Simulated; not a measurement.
## Relaxing copper (dhcp)

Method: DFT, PBEsol, plane waves (420 eV) with PAW, scalar-relativistic. (PAW data from PBE, frozen cores regenerated.)

k-point mesh 14×14×4, Fermi-Dirac smearing 0.1 eV, no spin polarisation. Cell and atoms relax.

Starting structure:

```yaml
crystal:
  lattice:
    - [2.55616, 0.00000, 0.00000]
    - [-1.27808, 2.21370, 0.00000]
    - [0.00000, 0.00000, 8.34842]
  atoms:
    - { symbol: Cu, position: [0.00000, 0.00000, 0.00000] }
    - { symbol: Cu, position: [0.00000, 0.00000, 0.50000] }
    - { symbol: Cu, position: [0.33333, 0.66667, 0.25000] }
    - { symbol: Cu, position: [0.66667, 0.33333, 0.75000] }
```

Q: The pressure at the start is -6.3 GPa. By how much does the volume change?

A: From 11.81 to 11.32 Å³ per atom, -4.1 %. The final cell has a = 2.520 Å, c = 8.233 Å (c/a = 3.267).

Q: How much energy does the relaxation gain?

A: 10.0 meV per atom.

Path of the relaxation (the plane waves are chosen anew near the end, which can shift the energy a little):

```tsv
step	E − E(final) (meV/atom)	V (Å³/atom)	P (GPa)	max force (eV/Å)
0	10.01	11.810	-6.33	0.000
1	2.01	11.547	-3.13	0.000
2	-0.40	11.301	0.30	0.000
3	-0.40	11.322	-0.01	0.000
4	0.00	11.322	0.03	0.000
```

The PBEsol relaxation behind this (4 atoms in its input) took 19 s (wall time) on 2 threads of Intel Xeon Platinum 8488C (Sapphire Rapids). The host was shared with other jobs. The program was a development build.
